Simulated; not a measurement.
A trial structure of In2TeBr4 was built thus: random cell by space group and Wyckoff sites (Fmmm, No. 69). Lengths were set from tabulated atomic sizes, so they are only a guess.

```
In Te Br
1.0
     0.00000    5.07156    5.78094
     4.35454    0.00000    5.78094
     4.35454    5.07156    0.00000
In Te Br
2 1 4
Direct
  0.50000 0.00000 0.00000
  0.00000 0.50000 0.50000
  0.50000 0.50000 0.50000
  0.46972 0.53028 0.79850
  0.20150 0.79850 0.53028
  0.53028 0.46972 0.20150
  0.79850 0.20150 0.46972
```

Computed with DFT PBE, scalar-relativistic, plane waves, PAW. Cutoff 420 eV, Gaussian smearing, Γ-centred meshes. Cell and atoms relax first on a coarse mesh, the cell is then made exact in the group found at 0.06 to 0.08 Å, and last on a converged mesh; the steps can't lower the symmetry of their start. No spin polarisation.

A guess keeps its type if space group and coordination stay and the shape of the cell changes little (axis ratios within about 15 %, angles within 6°); the volume may change.

Problem. Does this structure survive the relaxation?

Solution. It doesn't keep its type. The symmetry stays Fmmm (No. 69). The volume per atom grows by 3.3 %, from 36.5 to 37.7 Å³. The shortest distance goes from 1.97 Å (Te–Br) to 2.79 Å (Te–Br). Counting neighbours within 15 % of an atom's shortest distance, the start has Br 1, In 6, Te 4 and the end Br 1, In 8, Te 4. In detail, at the end around In lie 8 Br at 3.44–3.49 Å, 2 In at 4.00 Å, 2 In at 4.30 Å and 2 Te at 4.39 Å; Te is surrounded by 4 Br at 2.79 Å and 4 In at 4.39 Å; Br has 1 Te at 2.79 Å and 4 In at 3.44–3.49 Å.

```
In Te Br
1.0
     0.00000    4.29949    7.66465
     4.00021    0.00000    7.66465
     4.00021    4.29949    0.00000
In Te Br
2 1 4
Direct
  0.50000 0.00000 0.00000
  0.00000 0.50000 0.50000
  0.50000 0.50000 0.50000
  0.61438 0.12615 0.38562
  0.87385 0.38562 0.12615
  0.38562 0.87385 0.61438
  0.12615 0.61438 0.87385
```

Energies over the elements count from the elements' standard structures at the same level, with no fitted energy shifts. The references include crystalline Br.

Problem. At what energy does it end?

Solution. −0.466 eV/atom.

The last run used an 8×8×8 mesh for its 7-atom cell and Gaussian smearing of 0.02 eV. These runs have no spin–orbit coupling, which can matter for Te. The reference forms of Br and Te are held partly by dispersion forces, which this level lacks. A structure relaxed within its symmetry needn't be a true minimum. Another cell of the same search, in Pm, lies 130 meV/atom lower, so this cell isn't the stable form at this level.

Time and hardware: 4 of the runs behind this (PBE cell relaxation; inputs of 7 atoms) needed 3.7 to 11 min of wall time each, on one thread of AMD EPYC (Zen 3). Launch command: `dft run input.yaml --threads 1 --pin off --max-ram 2560MiB --backend cpu --events-out ev --progress --plain --runs-dir out`. The hosts were shared, so the times are rough. The program was a development build.
